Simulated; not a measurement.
**Calculated electric field gradients for ThTi2O6**

The cell is a COD entry, ions relaxed with PBE at fixed cell.

Space group C2/c (No. 15); a = 10.7990, b = 8.5700, c = 5.1920 Å, β = 115.29°.

| site | Wyckoff | site symmetry | x | y | z |
| --- | --- | --- | --- | --- | --- |
| Th | 4e | 2 | 0.5000 | 0.6884 | 0.7500 |
| Ti | 8f | 1 | 0.2705 | 0.0819 | 0.5623 |
| O7 | 8f | 1 | 0.3622 | 0.0903 | 0.9718 |
| O11 | 8f | 1 | 0.8636 | 0.9591 | 0.8455 |
| O15 | 8f | 1 | 0.6395 | 0.7581 | 0.5308 |

One atom of each set is listed; the run and its k-mesh use a cell of 18 atoms with edges of 6.89, 6.89, 5.19 Å.

The numbers come from a DFT calculation (r2SCAN, plane waves and PAW, scalar-relativistic, 500 eV cutoff, Γ-centred 4×4×5 k-points, Fermi–Dirac smearing 0.02 eV).

C_Q = eQV_zz/h, which is 24.18 MHz for Q = 1 b and V_zz = 10²¹ V/m²; η = (V_xx − V_yy)/V_zz.

49Ti: I = 7/2, Q = 247.0 mb; O-17: I = 5/2, Q = -25.58 mb. Nuclear quadrupole moments: year-2017 set (Pyykkö).

```json
{"site": "Th", "atoms": "2", "first shell": "8 O at 2.32–2.63 Å", "V_xx, V_yy, V_zz (10²¹ V/m²)": "1.81, 17.78, -19.59", "η": "0.82", "C_Q (MHz)": "–"}
{"site": "Ti", "atoms": "4", "first shell": "6 O at 1.86–2.03 Å", "V_xx, V_yy, V_zz (10²¹ V/m²)": "0.29, 2.64, -2.93", "η": "0.80", "C_Q (MHz)": "-17.5"}
{"site": "O7", "atoms": "4", "first shell": "2 Ti at 1.93–1.94 Å, angle 99°; also 1 Th at 2.46 Å", "V_xx, V_yy, V_zz (10²¹ V/m²)": "-0.47, -1.10, 1.57", "η": "0.40", "C_Q (MHz)": "-0.969"}
{"site": "O11", "atoms": "4", "first shell": "2 Ti at 2.01–2.02 Å, 1 Th at 2.35 Å; also 1 Th at 2.63 Å", "V_xx, V_yy, V_zz (10²¹ V/m²)": "-0.11, -0.77, 0.88", "η": "0.74", "C_Q (MHz)": "-0.543"}
{"site": "O15", "atoms": "4", "first shell": "2 Ti at 1.86–2.03 Å, 1 Th at 2.32 Å", "V_xx, V_yy, V_zz (10²¹ V/m²)": "-0.33, -1.23, 1.55", "η": "0.58", "C_Q (MHz)": "-0.960"}
```

Th has no stable isotope with a ground-state quadrupole moment in the table, so no C_Q is given.

Spin–orbit coupling is left out, which shifts gradients on Th by tens of per cent.

The run behind this (18 atoms in its input) took 92 s of wall time on one thread of Intel Xeon Platinum 8559C (Emerald Rapids). Launch command: `dft run input.yaml --threads 1 --pin off --max-ram 3072MiB --backend cpu --events-out ev --progress --plain --runs-dir out`. The host was shared, and the program was a development build.
